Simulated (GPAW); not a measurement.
**HgS in GPAW: the effect of functional**

HgS:

```
CELL_PARAMETERS angstrom
3.84237 0.00000 0.00000
-1.92118 3.32759 0.00000
0.00000 0.00000 3.49178
ATOMIC_POSITIONS crystal
Hg 0.00000 0.00000 0.00000
S 0.33333 0.66667 0.50000
```

The cell was built by a generator and needn't be a form met in nature.

Alike in all runs:

```yaml
Program: GPAW 26.7.0
Task: band structure
Cutoff: 600 eV
Basis: pw
k_mesh: 8 × 8 × 8
Occupations: fermi-dirac, width 0.05 eV
Spin: no spin polarisation
```

Problem. One run gave: pressure -3.7 GPa. Which functional did it use?
A. revPBE
B. PBEsol
C. RPBE
D. LDA
E. BLYP

Solution. B.

```csv
functional,potentials or basis,pressure (GPa)
LDA,the program's PAW data sets (release 1.2.1) made for this functional,-5.9
PBEsol,PAW data sets generated in the run's folder for this functional,-3.7
RPBE,the program's PAW data sets (release 1.2.1) made for this functional,2.8
revPBE,the program's PAW data sets (release 1.2.1) made for this functional,2.1
BLYP,PAW data sets generated in the run's folder for this functional,5.5
```

Runs at the PBE level aren't shown here.

Wall time of the runs with 2 atoms in the input: LDA band structure, 59 s; revPBE band structure, 60 s; RPBE band structure, 61 s; BLYP band structure, 64 s; PBEsol band structure, 66 s. They ran on one thread of Arm Neoverse V1. The times give a sense of scale, and aren't a controlled comparison. The hosts were shared with other jobs.
